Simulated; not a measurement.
The elements of this relaxed trial sheet are hidden behind letters. This is a two-dimensional sheet: the third axis spans vacuum and isn't periodic.

```
lattice vectors (Å)
   4.0874    0.0000    0.0000
  -2.0437    3.5398    0.0000
   0.0000    0.0000   26.4102
fractional positions
X 0.0000 0.0000 0.2736
Z 0.6667 0.3333 0.3322
```

Level of theory: DFT PBE, scalar-relativistic, plane waves, PAW. Settings of the last relaxation (2-atom cell): 420 eV, 12×12×1 k points, Gaussian smearing of 0.02 eV, no spin polarisation.

| Property | Result |
| --- | --- |
| Layer group | p3m1 (No. 69) |
| In-plane cell | a = 4.087 Å, b = 4.087 Å, γ = 120.0° |
| Area per atom | 7.23 Å² |
| Thickness between the outermost nuclei | 1.55 Å |
| Energy over the elements | −0.338 eV/atom |
| Gap on the 12×12×1 mesh of the 2-atom cell | 1.86 eV |

Energies are uncorrected and count from the elements' standard states at the same level.

Question: X is a p-block element of period 6 and Z is a p-block element of period 4. Which elements are they?

Answer: X = Pb, Z = Se, so the formula is PbSe. Pb at height 0.00 Å has 3 Se at 2.82 Å; Se at height 1.55 Å has 3 Pb at 2.82 Å. Other elements may fit the hints; this set was computed.

Spin–orbit coupling, which can matter for Pb, is left out. Kohn–Sham gaps at this level usually fall short of measured ones. The missing spin–orbit coupling can work the other way here. A later test with randomly moved atoms came back to the same energy, though modes that don't fit the test's cell weren't probed.

Wall-clock times with 2 atoms in the input, where recorded: PBE single point, 4.3 s; PBE cell relaxation (2 runs), 38 to 42 s each. They ran on one thread of Intel Xeon Platinum 8488C (Sapphire Rapids). Launch command: `dft run input.yaml --threads 1 --pin off --max-ram 2048MiB --backend cpu --events-out ev --progress --plain --runs-dir out`. The times give a sense of scale, and aren't a controlled comparison. The hosts were shared, so the times are rough. The program was a development build.
